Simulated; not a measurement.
Input and command of a calculation (plane waves; scalar-relativistic PAW potentials unless the input names others):

```yaml
crystal:
  lattice:
    - [1.3843140752, 0.7992341039, 4.1669244974]
    - [-1.3843140752, 0.7992341039, 4.1669244974]
    - [0.0, -1.5984682079, 4.1669244974]
  atoms:
    - { symbol: Mn, position: [0.0, 0.0, 0.0], spin: 3.4 }
    - { symbol: Rh, position: [0.5, 0.5, 0.5] }
basis:
  ecutwfc: 420
kpoints:
  mp_grid: { grid: [24, 24, 24] }
hamiltonian:
  xc: pbe
scf:
  occupations: { method: gaussian, width: 0.1 }
  max_iter: "yes please"
output:
  forces: true
  eigenvalues: true
  stress: true
magnetization:
  spin_polarized: true
```

```bash
dft run input.yaml --threads 1 --pin off --max-ram 2560MiB --backend cpu --events-out ev --progress --plain --runs-dir out
```

Problem. What is wrong with this input?

Solution. The program refuses it, because of a value of the wrong type (scf.max_iter: not typed → "yes please"). Without that key it is accepted.

Abridged log:
```
Error: YAML parse error: error: line 17 column 13: invalid u64
  --> <input>:17:13
   |
15 | scf:
16 |   occupations: { method: gaussian, width: 0.1 }
17 |   max_iter: "yes please"
   |             ^ invalid u64
18 | output:
19 |   forces: true
   |
```